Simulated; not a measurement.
Relaxed sheet of Lu₂CF₂:

```
Lu C F
1.0
     3.45983    0.00000    0.00000
    -1.72991    2.99630    0.00000
     0.00000    0.00000   34.00000
Lu C F
2 1 2
Direct
  0.33333 0.66667 0.53883
  0.66667 0.33333 0.46117
  0.00000 0.00000 0.50000
  0.66667 0.33333 0.57399
  0.33333 0.66667 0.42601
```

Computed with an electronic-structure code, DFT PBE+D3(BJ), scalar-relativistic, plane waves, PAW. Cutoff 420 eV; k points 9×9×1 on the computed 5-atom cell (Γ-centred); Gaussian smearing, width 0.02 eV; no spin polarisation. The sheet is isolated along c (Coulomb cut-off).

Atoms relax at each strain; gaps are the least on the k mesh and, where one was run, the band path; stress is positive in compression. Unstrained, the thickness is 5.031 Å; its gap was read on the k mesh alone and doesn't compare with the rows, so it is left out.

(1) How does it respond to biaxial strain?

Spin-orbit coupling is left out, which matters for the bands of heavy elements. The sheet is a generated trial structure of the M2XT2 type, which may not exist.

Results:

(1) 
```json
{"strain (%)": "-4", "ΔE (meV/cell)": "212.9", "σxx (N/m)": "8.87", "σyy (N/m)": "8.87", "gap": "0.73 eV", "thickness (Å)": "5.192"}
{"strain (%)": "-2", "ΔE (meV/cell)": "51.2", "σxx (N/m)": "4.13", "σyy (N/m)": "4.13", "gap": "0.95 eV", "thickness (Å)": "5.111"}
{"strain (%)": "+2", "ΔE (meV/cell)": "48.1", "σxx (N/m)": "-3.58", "σyy (N/m)": "-3.58", "gap": "1.30 eV", "thickness (Å)": "4.957"}
{"strain (%)": "+4", "ΔE (meV/cell)": "185.6", "σxx (N/m)": "-6.64", "σyy (N/m)": "-6.64", "gap": "1.44 eV", "thickness (Å)": "4.884"}
{"strain (%)": "+7", "ΔE (meV/cell)": "537.2", "σxx (N/m)": "-10.36", "σyy (N/m)": "-10.36", "gap": "1.60 eV", "thickness (Å)": "4.779"}
```

The stresses at ±2 % give slopes of 193 (xx) and 193 N/m (yy), which are C11 + C12 and C22 + C12 of the sheet. The energy agrees: (ΔE₊ + ΔE₋)/(ε²·A) with A = 10.37 Å² is 384 N/m, against their sum of 385 N/m.

Wall times with 5 atoms in the input, where recorded: PBE+D3(BJ) relaxation (5 runs), 6.7 to 9.3 s each; PBE+D3(BJ) cell relaxation, 8.5 s. They ran on 4 threads of AMD EPYC 9R45 (Zen 5). Launch command: `dft run input.yaml --threads 4 --pin off --max-ram 10240MiB --backend cpu --events-out ev --progress --plain --runs-dir out`. This isn't a like-for-like benchmark. The hosts were shared, and the program was a development build.
